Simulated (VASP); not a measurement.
Input of a VASP 6.6.1 run:

INCAR

```
SYSTEM = CoSi2
PREC = Accurate
ENCUT = 520
EDIFF = 1E-7
ISMEAR = 1
SIGMA = 0.1
LREAL = .False.
LASPH = .True.
NELM = 120
ALGO = Normal
ISIF = 2
LWAVE = .False.
LCHARG = .True.
LDIPOL = .True.
IDIPOL = 3
DIPOL = 0.5 0.5 0.500
GGA = PS
LVHAR = .True.
LVACPOTAV = .True.
KPAR = 2
```

File KPOINTS:

```
Automatic mesh
0
Gamma
  11 11 1
  0 0 0
```

The input POSCAR:

```
CoSi2                                   
1.0
    3.5820332700      0.0000000000      0.0000000000
   -1.7910166300      3.1021317400      0.0000000000
    0.0000000000      0.0000000000     25.9366308700
  Si              Co            
     4     2
Direct
     0.6666669999999968    0.3333330000000032    0.4079531143389932
     0.0000000000000000    0.0000000000000000    0.4722456218207576
     0.3333340000000007    0.6666659999999993    0.5277543781792423
     0.6666669999999968    0.3333330000000032    0.5920468856610067
     0.3333340000000007    0.6666659999999993    0.4377141899363103
     0.0000000000000000    0.0000000000000000    0.5622896600636885
```

Potentials or basis: VASP PAW PBE potentials, release 64 (Si, Co).

Run with:

```console
$ cat potpaw_PBE.64/Si/POTCAR potpaw_PBE.64/Co/POTCAR > POTCAR
$ mpirun -np 2 vasp_std > vasp.out
```

(1) Estimate the work function of the upper face.

(2) Predict the work function of the lower face.

(3) Estimate the band gap on the k mesh.

(4) What does it give for the largest force?

## Answers

(1) 4.71 eV.

(2) 4.70 eV.

(3) none (metal or under the smearing width).

(4) 0.011 eV/Å.

Caveat: the PAW data sets were made with another functional, which shifts forces and pressure a little.

Cost: the VASP run behind this took 82 s of wall time on 2 MPI ranks of AMD EPYC 9R45 (Zen 5). The host was shared, so the time is rough.
